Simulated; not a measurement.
Level of theory: DFT PBE, scalar-relativistic, plane waves, PAW. Settings: cutoff 420 eV, Γ-centred meshes spaced at most about 0.3 Å⁻¹, and about 0.25 Å⁻¹ or finer for metals (2π included), Gaussian smearing. No spin polarisation.

Temperature and zero-point effects are left out.

Two relaxed structures of ScIn3As:

A.

```yaml
crystal:
  lattice:
    - [3.79176, 0.00000, 0.00000]
    - [0.00000, 3.79176, 0.00000]
    - [0.00000, 0.00000, 18.41132]
  atoms:
    - { symbol: Sc, position: [0.00000, 0.50000, 0.93300] }
    - { symbol: Sc, position: [0.50000, 0.00000, 0.06700] }
    - { symbol: In, position: [0.50000, 0.00000, 0.33627] }
    - { symbol: In, position: [0.50000, 0.00000, 0.55245] }
    - { symbol: In, position: [0.00000, 0.50000, 0.23732] }
    - { symbol: In, position: [0.50000, 0.00000, 0.76268] }
    - { symbol: In, position: [0.00000, 0.50000, 0.66373] }
    - { symbol: In, position: [0.00000, 0.50000, 0.44755] }
    - { symbol: As, position: [0.50000, 0.00000, 0.91790] }
    - { symbol: As, position: [0.00000, 0.50000, 0.08210] }
```

B.

```yaml
crystal:
  lattice:
    - [1.95286, 1.12749, 9.90241]
    - [-1.95286, 1.12749, 9.90241]
    - [0.00000, -2.25497, 9.90241]
  atoms:
    - { symbol: Sc, position: [0.00691, 0.00691, 0.00691] }
    - { symbol: In, position: [0.78216, 0.78216, 0.78216] }
    - { symbol: In, position: [0.59860, 0.59860, 0.59860] }
    - { symbol: In, position: [0.19437, 0.19437, 0.19437] }
    - { symbol: As, position: [0.38896, 0.38896, 0.38896] }
```

Question: Which is lower in energy, and by how much?

Answer: A is lower, by 135 meV/atom. A has space group P4/nmm (No. 129), 26.5 Å³/atom and no gap on its mesh; B has space group R3m (No. 160), 26.2 Å³/atom and no gap. Counting In or Sc atoms around As (for each partner element, those within 1.25 times its shortest distance or 1.15 times the sum of covalent radii, where it is the nearest in units of that sum or under 1.3; a plus sign parts groups by distance over the sum of covalent radii), A has As 5+1 and B has As 3+3. Both come from invented guesses.

Cells relaxed within their symmetry can be saddle points.
